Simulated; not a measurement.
## Relaxation: EuN

Run with:

```bash
dft run input.yaml --threads 2 --pin off --max-ram 4096MiB --backend cpu --events-out ev --progress --plain --runs-dir out
```

input.yaml:

```yaml
crystal:
  lattice:
    - [4.80549518, 2.40274759, 2.40274759]
    - [2.40274759, 4.80549518, 2.40274759]
    - [2.40274759, 2.40274759, 4.80549518]
  atoms:
    - { symbol: Eu, position: [0.0, 0.0, 0.0], spin: 7.0 }
    - { symbol: Eu, position: [0.5, 0.5, 0.5], spin: 7.0 }
    - { symbol: "N", position: [0.25, 0.25, 0.25] }
    - { symbol: "N", position: [0.75, 0.75, 0.75] }
  symmetry: { detect: false, time_reversal: true }
kpoints:
  mp_grid: { grid: [6, 6, 6], shift: [0, 0, 0] }
magnetization:
  spin_polarized: true
scf:
  occupations: { method: fermi_dirac }
  lower_state_search: "off"
hamiltonian:
  pseudopotentials: { kind: paw }
  xc: pbe
  hubbard:
    sites: [{ species: Eu, l: f, u_eff: 2.86 }]
    projectors: all-electron-ortho-atomic
basis:
  ecutwfc: 420
  fft_grid_basis: typed
relax:
  max_steps: 40
  f_tol: 0.03
output:
  forces: true
  stress: true
  eigenvalues: true
  bader: true
  populations: true
  elf: true
  write_potential: true
  volumetric_format: npy
  dos:
    e_range: [-12, 8]
    de: 0.05
    projected: { site_lists: { Eu: [Eu], "N": ["N"] } }
  write_density: true
checkpoint:
  read: saved_state
```

Origin of the cell: a known structure type with other elements, at an estimated volume, so it need not be a known compound.

The smearing width isn't typed, so it takes its default of 0.1 eV.

The saved state is a converged single point of the same cell, with its larger moments on Eu1 up, Eu2 up.

The program first moved the atoms by about 0.01 Å at random, to leave a saddle point that the symmetry would hold.

Steps:

```csv
step,ΔF (meV/atom),max force component (eV/Å),SCF iterations,step was
1,0.0,0.199,15,accepted
2,2.5,0.385,10,rejected
3,-0.7,0.032,37,accepted
4,-0.7,0.027,7,accepted
```

Before:

Space group Fm-3m (No. 225); the run's cell has a = 5.886 Å, b = 5.886 Å, c = 5.886 Å, α = 33.56°, β = 33.56°, γ = 33.56°. Shortest distances: Eu–N 2.40 Å, N–N 3.40 Å, Eu–Eu 3.40 Å.

After:

Space group C2 (No. 5); the run's cell has a = 5.886 Å, b = 5.886 Å, c = 5.886 Å, α = 33.56°, β = 33.56°, γ = 33.56°. Shortest distances: Eu–N 2.39 Å, N–N 3.38 Å, Eu–Eu 3.40 Å.

```xyz
4
Lattice="4.8055 2.4027 2.4027 2.4027 4.8055 2.4027 2.4027 2.4027 4.8055" Properties=species:S:1:pos:R:3 pbc="T T T"
Eu    0.0012    0.0000    0.0019
Eu    4.8055    4.8078    4.8073
N     2.3920    2.4178    2.4079
N     7.2174    7.2048    7.2126
```

- Free energy lowered by: 0.7 meV/atom
- Final pressure: 26.65 GPa
- Relaxation steps listed: 4
- Site moments at the end (small spheres, which read low): Eu1 +6.0, Eu2 +6.0 μB
- Total moment: 12.02 μB

Caveats: no spin-orbit coupling, though heavy elements are present; the SCF threshold is looser than advised for a stress; the displaced walk ended near the symmetry of the start; the k mesh is coarse if the cell is a metal; the magnetic state was chosen at the start cell and may not be the lowest after relaxing; the program displaced the start to leave a saddle point.

The run took 7.4 min on 2 threads of Arm Neoverse V1, with other jobs on the host, peak memory 0.85 GiB, from a saved density.
